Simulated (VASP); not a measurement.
# Si8NiH (an interface model) in VASP: relaxation of the atoms with PBE

Aim: the relaxation of the atoms of Si8NiH (an interface model) with PBE.

All numbers are computed with VASP 6.6.1; they aren't measurements. Logs are shortened: lines on timing, memory, paths and dates and some standing lists are left out, and cuts for length are marked.

## Step 1: The structure

The cell holds a interface, 10 atoms: a = 3.867 Å, b = 3.867 Å, c = 24.359 Å, α = 90.00°, β = 90.00°, γ = 120.00°.

The cell was built by a generator and needn't be a form met in nature.

## Step 2: Relaxation of the atoms, PBE

Contents of INCAR:

```
SYSTEM = Si8NiH
PREC = Accurate
ENCUT = 520
EDIFF = 1E-6
ISMEAR = 1
SIGMA = 0.1
LREAL = .False.
LASPH = .True.
NELM = 120
ALGO = Fast
ISIF = 2
LWAVE = .False.
LCHARG = .False.
LDIPOL = .True.
IDIPOL = 3
DIPOL = 0.5 0.5 0.513
GGA = PE
IBRION = 2
NSW = 90
EDIFFG = -0.02
KPAR = 4
```

Contents of KPOINTS:

```
Automatic mesh
0
Gamma
  10 10 1
  0 0 0
```

Contents of POSCAR:

```
Si8NiH
1.0
    3.8668983000      0.0000000000      0.0000000000
   -1.9334491000      3.3488322000      0.0000000000
    0.0000000000      0.0000000000     24.3587415900
Si Ni H
8 1 1
Direct
    0.0000000000      0.0000000000      0.3078976800
    0.6666670000      0.3333330000      0.3403021000
    0.6666670000      0.3333330000      0.4375153700
    0.3333330000      0.6666670000      0.4699197900
    0.3333330000      0.6666670000      0.5671330600
    0.0000000000      0.0000000000      0.5995374800
    0.0000000000      1.0000000000      0.6898541400
    0.3333330000      0.6666670000      0.7536818600
    0.6666670000      0.3333330000      0.7217659200
    0.0000000000      0.0000000000      0.2463181400
```

Potentials or basis: VASP PAW PBE potentials, release 64 (Si, Ni, H).

Run with:

```bash
> cat potpaw_PBE.64/Si/POTCAR potpaw_PBE.64/Ni/POTCAR potpaw_PBE.64/H/POTCAR > POTCAR
> mpirun -np 4 vasp_std > vasp.out
```

OUTCAR:

```text
SYSTEM = Si8NiH
   PREC = Accurate
   ENCUT = 520
   EDIFF = 1E-6
   ISMEAR = 1
   LREAL = .False.
   LASPH = .True.
   NELM = 120
   ISIF = 2
   GGA = PE
   IBRION = 2
   NSW = 90
   EDIFFG = -0.02

 ion  position               nearest neighbor table
   1  0.000  0.000  0.308-  10 1.50   2 2.37   2 2.37   2 2.37
   2  0.667  0.333  0.340-   1 2.37   1 2.37   1 2.37   3 2.37
   3  0.667  0.333  0.438-   4 2.37   4 2.37   4 2.37   2 2.37
   4  0.333  0.667  0.470-   3 2.37   3 2.37   3 2.37   5 2.37
   5  0.333  0.667  0.567-   6 2.37   6 2.37   6 2.37   4 2.37
   6  0.000  0.000  0.600-   7 2.20   5 2.37   5 2.37   5 2.37
   7  0.000  0.000  0.690-   6 2.20   9 2.36   9 2.36   9 2.36   8 2.72   8 2.72   8 2.72
   8  0.333  0.667  0.754-   9 2.36   9 2.36   9 2.36   7 2.72   7 2.72   7 2.72
   9  0.667  0.333  0.722-   7 2.36   7 2.36   7 2.36   8 2.36   8 2.36   8 2.36
  10  0.000  0.000  0.246-   1 1.50

  LATTYP: Found a hexagonal cell.
 ALAT       =     3.8668983000
 C/A-ratio  =     6.2992971887

  Lattice vectors:

 A1 = (   3.8668983000,   0.0000000000,   0.0000000000)
 A2 = (  -1.9334491000,   3.3488322000,   0.0000000000)
 A3 = (   0.0000000000,   0.0000000000,  24.3587415900)

Analysis of symmetry for initial positions (statically):
=====================================================================
 Subroutine PRICEL returns:
 Original cell was already a primitive cell.

 Routine SETGRP: Setting up the symmetry group for a
 hexagonal supercell.

 Subroutine GETGRP returns: Found  6 space group operations
 (whereof  6 operations were pure point group operations)
 out of a pool of 24 trial point group operations.

The static configuration has the point symmetry C_3v.

Analysis of symmetry for dynamics (positions and initial velocities):
=====================================================================
 Subroutine PRICEL returns:
 Original cell was already a primitive cell.

 Routine SETGRP: Setting up the symmetry group for a
 hexagonal supercell.

 Subroutine GETGRP returns: Found  6 space group operations
 (whereof  6 operations were pure point group operations)
 out of a pool of 24 trial point group operations.

The dynamic configuration has the point symmetry C_3v.

 Subroutine INISYM returns: Found  6 space group operations
 (whereof  6 operations are pure point group operations),
 and found     1 'primitive' translations

----------------------------------------------------------------------------------------

                                     Primitive cell

  volume of cell :     315.4358

  direct lattice vectors                    reciprocal lattice vectors
     3.866898300  0.000000000  0.000000000     0.258605198  0.149305775  0.000000000
    -1.933449100  3.348832200  0.000000000     0.000000000  0.298611558  0.000000000
     0.000000000  0.000000000 24.358741590     0.000000000  0.000000000  0.041053024

  length of vectors
     3.866898300  3.866898308 24.358741590     0.298611558  0.298611558  0.041053024

  position of ions in fractional coordinates (direct lattice)
     0.000000000  0.000000000  0.307897680
     0.666667000  0.333333000  0.340302100
     0.666667000  0.333333000  0.437515370
     0.333333000  0.666667000  0.469919790
     0.333333000  0.666667000  0.567133060
     0.000000000  0.000000000  0.599537480
     0.000000000  0.000000000  0.689854140
     0.333333000  0.666667000  0.753681860
     0.666667000  0.333333000  0.721765920
     0.000000000  0.000000000  0.246318140

  ion indices of the primitive-cell ions
   primitive index   ion index
                 1           1
                 2           2
                 3           3
                 4           4
                 5           5
                 6           6
                 7           7
                 8           8
                 9           9
                10          10

[... 34 lines left out ...]
  0.100000  0.100000  0.000000      6.000000
  0.200000  0.100000  0.000000     12.000000
  0.300000  0.100000  0.000000     12.000000
  0.400000  0.100000  0.000000     12.000000
  0.200000  0.200000  0.000000      6.000000
  0.300000  0.200000  0.000000     12.000000
  0.400000  0.200000  0.000000      6.000000
  0.300000  0.300000  0.000000      6.000000
   k-points           NKPTS =     14   k-points in BZ     NKDIM =     14   number of bands    NBANDS=     27
   number of dos      NEDOS =    301   number of ions     NIONS =     10
   total plane-waves  NPLWV = 172800
   dimension x,y,z NGX =    30 NGY =   30 NGZ =  192
   dimension x,y,z NGXF=    60 NGYF=   60 NGZF=  384
   ions per type =               8   1   1
   NGX,Y,Z   is equivalent  to a cutoff of  12.90, 12.90, 13.10 a.u.
   NGXF,Y,Z  is equivalent  to a cutoff of  25.80, 25.80, 26.21 a.u.
 SYSTEM =  Si8NiH
   PREC   = accura    normal or accurate (medium, high low for compatibility)
   ISTART =      0    job   : 0-new  1-cont  2-samecut
   ICHARG =      2    charge: 1-file 2-atom 10-const
   ISPIN  =      1    spin polarized calculation?
   LNONCOLLINEAR =      F non collinear calculations
   LSORBIT =      F    spin-orbit coupling
   LASPH  =      T    aspherical Exc in radial PAW
   ENCUT  =  520.0 eV  38.22 Ry    6.18 a.u.   7.19  7.19 45.29*2*pi/ulx,y,z
   NELM   =    120;   NELMIN=  2; NELMDL= -5     # of ELM steps
   EDIFF  = 0.1E-05   stopping-criterion for ELM
   LREAL  =      F    real-space projection
   EDIFFG = -.2E-01   stopping-criterion for IOM
   NSW    =     90    number of steps for IOM
   IBRION =      2    ionic relax: 0-MD 1-quasi-New 2-CG
   NFREE  =      1    steps in history (QN), initial steepest desc. (CG)
   ISIF   =      2    stress and relaxation
   ISYM   =      2    0-nonsym 1-usesym 2-fastsym
   POTIM  = 0.5000    time-step for ionic-motion
   TEBEG  =    0.0;   TEEND  =   0.0 temperature during run
   PSTRESS=    0.0 pullay stress
   NELECT =      43.0000    total number of electrons
   NUPDOWN=      -1.0000    fix difference up-down
   EMIN   =  10.00;   EMAX   =-10.00  energy-range for DOS
   EFERMI =   0.00;   METHOD = LEGACY
   ISMEAR =     1;   SIGMA  =   0.10  broadening in eV -4-tet -1-fermi 0-gaus
   EFERMI_NEDOS =   21; number of points for ismear=-14 and -15
   IALGO  =     68    algorithm
   IMIX   =      4    mixing-type and parameters
     AMIX     =   0.40;   BMIX     =  1.00
     AMIX_MAG =   1.60;   BMIX_MAG =  1.00
  volume/ion in A,a.u.               =      31.54       212.87
  Fermi-wavevector in a.u.,A,eV,Ry     =   0.842547  1.592182  9.658571  0.709885
  Thomas-Fermi vector in A             =   1.957271
   LORBIT       =      0    0 simple, 1 ext, 2 COOP (PROOUT), +10 PAW based schemes
   GGA     = PE    functional components
   LHFCALC =     F    Hartree Fock is set to
   AEXX    =    0.0000 exact exchange contribution
   IVDW    =     0    specifies the selected vdW correction
   LEPSILON=     F    determine dielectric tensor
   LRPA    =     F    only Hartree local field effects (RPA)
 conjugate gradient relaxation of ions
 non-spin polarized calculation
 RMM-DIIS sequential band-by-band and
 Methfessel and Paxton  Order N= 1 SIGMA  =   0.10
  energy-cutoff  :      520.00
  volume of cell :      315.44
 maximum number of plane-waves:      8541
 NGX is ok and might be reduce to    30
   NGX = 15   NGY = 15   NGZ = 91

 dipolmoment           0.000000      0.000000     -0.007658 electrons x Angstroem

--------------------------------------- Ionic step        1  -------------------------------------------

 number of electron      43.0000005 magnetization

 Free energy of the ion-electron system (eV)
  ---------------------------------------------------
  ext. energy  EPLUGINS =         0.00000000
  ---------------------------------------------------
  free energy    TOTEN  =       -51.72912272 eV

  energy without entropy =      -51.73229061  energy(sigma->0) =      -51.73017868

------------------------ aborting loop because EDIFF is reached ----------------------------------------

 vacuum level on the upper side and lower side of the slab       (xc-potential included)        -0.031        -0.411

  FORCE on cell =-STRESS in cart. coord.  units (eV):
  Direction    XX          YY          ZZ          XY          YZ          ZX
  --------------------------------------------------------------------------------------
  -------------------------------------------------------------------------------------
  Total       -2.7784835     -2.7784835      2.5151284     -0.0000000      0.0000000     -0.0000000
  in kB      -14.1126124    -14.1126127     12.7749663     -0.0000002      0.0000000     -0.0000000
  external PRESSURE =      -5.1500863 kB  Pullay stress =       0.0000000 kB
[... 113 lines left out ...]
  FREE ENERGIE OF THE ION-ELECTRON SYSTEM (eV)
  ---------------------------------------------------
  free  energy   TOTEN  =       -51.9268910223 eV

  energy  without entropy=      -51.9322056822  energy(sigma->0) =      -51.92866258

[... ionic steps 4 to 22 ...]

--------------------------------------- Ionic step       23  -------------------------------------------

 number of electron      42.9999997 magnetization

------------------------ aborting loop because EDIFF is reached ----------------------------------------
[... 83 lines left out ...]
--------------------------------------- Ionic step       25  -------------------------------------------

 number of electron      42.9999998 magnetization

 dipolmoment           0.000000      0.000000      0.038318 electrons x Angstroem

 Free energy of the ion-electron system (eV)
  ---------------------------------------------------
  ext. energy  EPLUGINS =         0.00000000
  ---------------------------------------------------
  free energy    TOTEN  =       -51.97637161 eV

  energy without entropy =      -51.97237225  energy(sigma->0) =      -51.97503849

 E-fermi :   0.9190     XC(G=0):  -5.9342

 val. band max:        0.9152621053   @ k =   0.1000   0.0000   0.0000
 cond. band min:       0.9241707258   @ k =   0.3000   0.2000   0.0000
 fundamental gap:      0.0089086205
 Fermi energy:         0.9190252888

 k-point     1 :       0.0000    0.0000    0.0000
  band No.  band energies     occupation
      1     -10.6159      2.00000
      2     -10.3086      2.00000
      3      -9.7217      2.00000
      4      -8.9325      2.00000
      5      -5.6212      2.00000
      6      -4.6655      2.00000
[... 409 lines left out ...]
     26       4.0297      0.00000
     27       4.6592      0.00000

------------------------ aborting loop because EDIFF is reached ----------------------------------------

 vacuum level on the upper side and lower side of the slab       (xc-potential included)         0.073        -0.457

  FORCE on cell =-STRESS in cart. coord.  units (eV):
  Direction    XX          YY          ZZ          XY          YZ          ZX
  --------------------------------------------------------------------------------------
  -------------------------------------------------------------------------------------
  Total       -1.6240788     -1.6240789      0.0266879     -0.0000000      0.0000000     -0.0000000
  in kB       -8.2491026     -8.2491028      0.1355545     -0.0000001      0.0000000     -0.0000000
  external PRESSURE =      -5.4542169 kB  Pullay stress =       0.0000000 kB
[... 25 lines left out ...]
  FREE ENERGIE OF THE ION-ELECTRON SYSTEM (eV)
  ---------------------------------------------------
  free  energy   TOTEN  =       -51.9763716069 eV

  energy  without entropy=      -51.9723722488  energy(sigma->0) =      -51.97503849

 reached required accuracy - stopping structural energy minimisation

 vacuum level on the upper side and lower side of the slab         6.050         5.512
```

Run time: 7 min. Hardware: 4 MPI ranks of AMD EPYC 9R45 (Zen 5), shared host; peak memory 0.52 GiB.

Results:

```yaml
Free_energy: -51.9764 eV
Energy_gained_by_relaxing: 24.7 meV/atom
Ionic_steps: 25
Largest_force_after_relaxing: 0.016 eV/Å
Band_gap_on_the_k_mesh: none (metal or under the smearing width)
```

Forces in eV/Å, atoms in the order of the input:
```
Si   0.000  0.000 -0.002
Si   0.000  0.000  0.004
Si   0.000  0.000  0.004
Si   0.000  0.000  0.010
Si   0.000  0.000 -0.001
Si   0.000  0.000  0.005
Si   0.000  0.000 -0.002
Si   0.000  0.000 -0.007
Ni   0.000  0.000  0.004
H    0.000  0.000 -0.016
```

Step by step:
```
step  energy change (eV)  largest force (eV/Å)  pressure (GPa)
   1              0.0000                2.2658           -0.52
   2             -0.1971                0.4875           -0.54
   3             -0.1978                0.4956           -0.55
   4             -0.2238                0.3433           -0.48
   5             -0.2367                0.3016           -0.37
   6             -0.2423                0.2555           -0.40
   7             -0.2428                0.1342           -0.40
   8             -0.2449                0.0688           -0.37
   9             -0.2449                0.0829           -0.38
  10             -0.2456                0.0378           -0.39
  11             -0.2458                0.0474           -0.39
  12             -0.2459                0.0580           -0.39
  13             -0.2462                0.0627           -0.42
  14             -0.2462                0.0728           -0.41
  15             -0.2465                0.0381           -0.43
  16             -0.2466                0.0306           -0.44
  17             -0.2466                0.0325           -0.48
  18             -0.2468                0.0291           -0.45
  19             -0.2468                0.0451           -0.48
  20             -0.2469                0.0363           -0.48
  21             -0.2471                0.0379           -0.51
  22             -0.2471                0.0508           -0.53
  23             -0.2472                0.0229           -0.53
  24             -0.2472                0.0256           -0.54
  25             -0.2472                0.0158           -0.55
```

Final structure:
```
Si Ni H
1.0
     3.86690    0.00000    0.00000
    -1.93345    3.34883    0.00000
     0.00000    0.00000   24.35874
Si Ni H
8 1 1
Direct
  0.00000 0.00000 0.30791
  0.66667 0.33333 0.33907
  0.66667 0.33333 0.43609
  0.33333 0.66667 0.46836
  0.33333 0.66667 0.56567
  0.00000 0.00000 0.59767
  0.00000 0.00000 0.69468
  0.33333 0.66667 0.75004
  0.66667 0.33333 0.72824
  0.00000 0.00000 0.24619
```
